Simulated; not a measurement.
Simulated. Plane-wave DFT: natural occupations of the f shells on orthogonalised atomic orbitals at the end of the run, rising, by spin; atoms or cell relaxed as the task says.

```
cell
1.0
    -4.6934    4.6934    4.6934
     4.6934   -4.6934    4.6934
     4.6934    4.6934   -4.6934
Gd Tl
4 12
Direct
  0.5000 0.0000 0.5000
  0.0000 0.5000 0.5000
  0.0000 0.0000 0.0000
  0.5000 0.5000 0.0000
  0.5000 0.2500 0.2500
  0.0000 0.7500 0.2500
  0.0000 0.2500 0.7500
  0.5000 0.7500 0.7500
  0.7500 0.7500 0.5000
  0.2500 0.2500 0.5000
  0.2500 0.7500 0.0000
  0.7500 0.2500 0.0000
  0.7500 0.5000 0.7500
  0.2500 0.0000 0.7500
  0.2500 0.5000 0.2500
  0.7500 0.0000 0.2500
```

Starting moments (μB): Gd number 1 7.67, Gd number 2 7.67, Gd number 3 7.67, Gd number 4 7.67; others 0.

- cell charge: 0 e
- spin: collinear
- scf start: atoms
- lower state search: off
- functional: PBEsol
- wave cutoff: 420 eV
- k mesh: 3, 3, 3
- k shift: 0, 0, 0 mesh steps
- gaussian smearing: 0.05 eV
- task: single point

Results:

| shell atom | shell element | shell spin | shell occupation 1 (e) | shell occupation 2 (e) | shell occupation 3 (e) | shell occupation 4 (e) | shell occupation 5 (e) | shell occupation 6 (e) | shell occupation 7 (e) |
| --- | --- | --- | --- | --- | --- | --- | --- | --- | --- |
| 1 | Gd | up | 1 | 1 | 1 | 1 | 1 | 1 | 1 |
| 1 | Gd | down | 0.01 | 0.01 | 0.01 | 0.01 | 0.04 | 0.04 | 0.04 |
| 2 | Gd | up | 1 | 1 | 1 | 1 | 1 | 1 | 1 |
| 2 | Gd | down | 0.01 | 0.01 | 0.01 | 0.01 | 0.04 | 0.04 | 0.04 |
| 3 | Gd | up | 1 | 1 | 1 | 1 | 1 | 1 | 1 |
| 3 | Gd | down | 0.01 | 0.01 | 0.01 | 0.01 | 0.04 | 0.04 | 0.04 |
| 4 | Gd | up | 1 | 1 | 1 | 1 | 1 | 1 | 1 |
| 4 | Gd | down | 0.01 | 0.01 | 0.01 | 0.01 | 0.04 | 0.04 | 0.04 |

Caveats: Gd without a U keeps its half-filled shell, but its 4f levels lie too near the Fermi level; occupations loosely converged; open f or d shells may hold a state above the lowest.

Wall time of the runs: PBEsol single point (16 atoms), 4.6 s; PBEsol cell relaxation (4 atoms), 5.9 s. They ran on 8 threads of Intel Xeon 6975P-C (Granite Rapids). Launch command: `dft run input.yaml --threads 8 --pin off --max-ram 14336MiB --backend cpu --events-out ev --progress --plain --runs-dir out`. This isn't a like-for-like benchmark. The hosts were shared, so the times are rough. The program was a development build.
